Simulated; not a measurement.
Computed with DFT PBE, scalar-relativistic, plane waves, PAW. Settings: cutoff 420 eV, Γ-centred meshes spaced at most about 0.3 Å⁻¹, and about 0.25 Å⁻¹ or finer for metals (2π included), Gaussian smearing. No spin polarisation.

Each guess is relaxed in cell and atoms at zero pressure, on a coarse mesh first where it starts far from rest and then on a converged one. The steps can't lower the symmetry of the start, but it can rise. Energies are static (0 K, no zero-point motion).

Two unrelaxed guesses for Be₂CdS₂:

A.

Space group I4/mmm (No. 139). a = 4.090 Å, b = 4.090 Å, c = 9.551 Å, α = 90.00°, β = 90.00°, γ = 90.00°
| atom | site | symmetry | x | y | z |
| --- | --- | --- | --- | --- | --- |
| Be | 4d | -4m2 | 0.5000 | 0.0000 | 0.2500 |
| Cd | 2a | 4/mmm | 0.0000 | 0.0000 | 0.0000 |
| S | 4e | 4mm | 0.5000 | 0.5000 | 0.1330 |

B.

Space group Cmmm (No. 65). a = 3.418 Å, b = 12.859 Å, c = 3.453 Å, α = 90.00°, β = 90.00°, γ = 90.00°
| atom | site | symmetry | x | y | z |
| --- | --- | --- | --- | --- | --- |
| Be | 4i | m2m | 0.5000 | 0.6469 | 0.0000 |
| Cd | 2c | mmm | 0.5000 | 0.0000 | 0.5000 |
| S | 4j | m2m | 0.5000 | 0.7940 | 0.5000 |

Problem. Where do they end, and which end is lower?

Solution. A ends lower, by 0.48 eV/atom. A: I4/mmm at 16.0 Å³/atom → I4/mmm at 23.0 Å³/atom; B: Cmmm at 15.2 Å³/atom → Cmmm at 21.2 Å³/atom. Counting S atoms around Be and Cd (those within 1.25 times the shortest such distance or 1.15 times the sum of covalent radii, 1.27 where that leaves under three; the shortest distance is added where it exceeds 1.18 times the sum of covalent radii), the end of A has Be 4, Cd 8 from 4.3 Å and the end of B has Be 4, Cd 2 from 3.4 Å. End of A. Conventional cell: a = 3.447 Å, c = 19.315 Å. Be is surrounded by 4 S at 2.12 Å and 4 Be at 2.44 Å; around Cd lie 4 Cd at 3.45 Å; around S lie 4 Be at 2.12 Å. End of B. Conventional cell: a = 3.075 Å, b = 22.416 Å, c = 3.074 Å. Be has 4 S at 2.17 Å; Cd has 4 Cd at 3.07–3.08 Å and 2 S at 3.40 Å; S has 4 Be at 2.17 Å, 4 S at 3.07–3.08 Å and 1 Cd at 3.40 Å.

Ends held by symmetry can be saddle points. Neither end is the lowest form computed: that has space group P-3m1 (No. 164) and lies 53 meV/atom below the better end. Weakly bound directions are ill-defined at this level, which has no dispersion term (I4/mmm, Cmmm), and this can change margins and order among such cells. Some types were kept out of the candidates beforehand, so the set may lack a known form.
